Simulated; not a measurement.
**Surface calculation: fcc Al (100), 5 layers**

The slab is cut from the fcc crystal, the stable phase, as relaxed on PAW files (15.91 Å³/atom), with 16 Å of vacuum and a dipole correction:

```xyz
5
Lattice="2.8234 0.0000 0.0000 0.0000 2.8234 0.0000 0.0000 0.0000 23.9858" Properties=species:S:1:pos:R:3 pbc="T T T"
Al    0.0000    0.0000    8.0000
Al    1.4117    1.4117    9.9965
Al    0.0000    0.0000   11.9929
Al    1.4117    1.4117   13.9893
Al    0.0000    0.0000   15.9858
```

All numbers are r²SCAN results (scalar-relativistic) from the program, with a Γ-centred 12×12×1 k mesh, Fermi–Dirac smearing of 0.08 eV, no spin polarisation. Methods: LAPW: all electrons, basis error target 1 meV/atom; PAW: frozen-core files, cutoff 500 eV.

The bulk energy comes from a cell in the slab's orientation on a 12×12×8 mesh. The surface energy is (E(slab) − N·E(bulk))/2A at zero smearing, the mean of both faces; thin slabs carry quantum-size effects.

The PAW files were made under PBE. The cell is 1×1, so reconstructions are forbidden, and in slabs of four or five layers the relaxations can be far larger than at a real surface.

Q: As cut, the LAPW slab lies 1.068 eV above 5 atoms of bulk. What surface energy is that?

A: Over two faces of 7.97 Å² it is 67.0 meV/Å², and times 16.02 J/m² per eV/Å² that gives γ = 1.073 J/m².

Q: What do relaxation and the other method give, and what work function comes out?

A: 

```json
{"method": "LAPW", "γ as cut (J/m²)": "1.073", "γ relaxed (J/m²)": "1.064", "Φ as cut (eV)": "4.41", "Φ relaxed (eV)": "4.38"}
{"method": "PAW", "γ as cut (J/m²)": "1.075", "γ relaxed (J/m²)": "1.067", "Φ as cut (eV)": "4.41", "Φ relaxed (eV)": "4.38"}
```

Q: How do the spacings between the planes relax?

A: From the bottom face up: d12 +2.6 % of 1.996 Å, d23 +0.3 % of 1.996 Å, d34 +0.3 % of 1.996 Å, d45 +2.6 % of 1.996 Å.

Q: What changes if the images along the normal are cut off in place of the dipole correction?

A: LAPW then gives: no gap, work function 4.38 eV; PAW: no gap, work function 4.38 eV.

Q: What changes if the vacuum is set to 13 Å?

A: LAPW then gives: no gap, work function 4.38 eV; PAW: no gap, work function 4.38 eV. The program warns that the vacuum is too thin.

Q: A 2p core hole is made on one atom of each kind in every 1×1 cell (PAW hole dataset, neutral cell, valence without spin). What does it cost by layer?

A: layer 1 74.39 eV, layer 2 74.59 eV, layer 3 74.55 eV. Shifts between layers mean more than the absolute values, and a whole layer of holes screens otherwise than one hole.

Time and hardware: 11 timed runs behind this (inputs of 2 to 5 atoms) needed 1.3 to 21 s of wall time each (median 8.5 s), on 2 threads of Intel Xeon 6975P-C (Granite Rapids). Launch command: `dft run input.yaml --threads 2 --pin off --max-ram 4096MiB --backend cpu --events-out ev --progress --plain --runs-dir out`. The hosts were shared with other jobs. The program was a development build.
